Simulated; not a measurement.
Input and command of a calculation (plane waves; scalar-relativistic PAW potentials unless the input names others):

```yaml
crystal:
  lattice:
    - [4.9581101484, 0.0, 0.0]
    - [0.0, 4.9581101484, 0.0]
    - [0.0, 0.0, 4.9581101484]
  atoms:
    - { symbol: Cs, position: [0.0, 0.0, 0.0], spin: 2.0 }
    - { symbol: Ga, position: [0.0, 0.5, 0.5] }
    - { symbol: Ga, position: [0.5, 0.0, 0.5] }
    - { symbol: Ga, position: [0.5, 0.5, 0.0] }
basis:
  ecutwfc: 420
kpoints:
  mp_grid: { grid: [10, 10, 10] }
hamiltonian:
  xc: pbe
scf:
  occupations: { method: gaussian, width: 0.1 }
  max_iter: 100
output:
  forces: true
  eigenvalues: true
  stress: true
```

```bash
dft run input.yaml --threads 1 --pin off --max-ram 2560MiB --backend cpu --events-out ev --progress --plain --runs-dir out
```

**Question.** What will the program do with this input?

**Answer.** The program refuses it, because of a moment without spin polarisation (crystal.atoms[0].spin: not typed → 2.0). Without that key it is accepted.

Abridged log:
```
Error: inconsistent input (magnetization.spin_polarized): false but per-atom `spin:`, `per_species`, `initial_magnetization`, `magnetic_field`, or `spin_locking` is set
```